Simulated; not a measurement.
Theory: DFT PBE, scalar-relativistic, plane waves, PAW. All cells share a 420 eV cutoff and Γ-centred k meshes spaced at most about 0.3 Å⁻¹ (about 0.25 or finer for metals, 2π included). No spin polarisation.

Temperature and zero-point effects are left out.

Two forms of Lu₅F were relaxed alike.

1.

```
CELL_PARAMETERS angstrom
-3.46119 3.46119 3.72282
3.46119 -3.46119 3.72282
3.46119 3.46119 -3.72282
ATOMIC_POSITIONS crystal
Lu 0.50000 0.50000 0.50000
Lu 0.00000 0.00000 0.50000
Lu 0.50000 0.00000 0.00000
Lu 0.00000 0.50000 0.00000
Lu 0.50000 0.50000 0.00000
F 0.00000 0.00000 0.00000
```

2.

```
CELL_PARAMETERS angstrom
5.84528 0.00000 0.00000
-2.92264 5.06216 0.00000
0.00000 0.00000 5.37658
ATOMIC_POSITIONS crystal
Lu 0.32377 0.00000 0.50000
Lu 0.67623 0.67623 0.50000
Lu 0.00000 0.32377 0.50000
Lu 0.33333 0.66667 0.00000
Lu 0.66667 0.33333 0.00000
F 0.00000 0.00000 0.00000
```

Problem. Which is lower in energy, and by how much?

Solution. Cell 2 is lower, by 231 meV/atom. Cell 1 has space group I4/mmm (No. 139), 29.7 Å³/atom and no gap on its mesh; cell 2 has space group P-62m (No. 189), 26.5 Å³/atom and no gap. Counting Lu atoms around F (those within 1.25 times the shortest such distance or 1.15 times the sum of covalent radii, 1.27 where that leaves under three; a plus sign parts nearer from farther groups; the shortest distance is added where it exceeds 1.18 times the sum of covalent radii), cell 1 has F 8+2 from 3.1 Å and cell 2 has F 12 from 3.3 Å. The denser one is the lower, and pressure would at first widen the difference. In cell 1, Lu on a site of symmetry 2/m has 2 F at 3.07 Å, 2 Lu at 3.07 Å, 4 Lu at 3.46 Å and 2 Lu at 3.72 Å; Lu on a site of symmetry 4/mmm has 8 Lu at 3.07 Å and 2 F at 3.72 Å; F is surrounded by 8 Lu at 3.07 Å and 2 Lu at 3.72 Å. In cell 2, Lu on a site of symmetry m2m is surrounded by 10 Lu at 3.28–3.42 Å and 2 F at 3.29 Å; Lu on a site of symmetry -6 has 9 Lu at 3.34–3.37 Å and 3 F at 3.37 Å; F is surrounded by 12 Lu at 3.29–3.37 Å. Both come from invented guesses.

Cells relaxed within their symmetry can be saddle points.
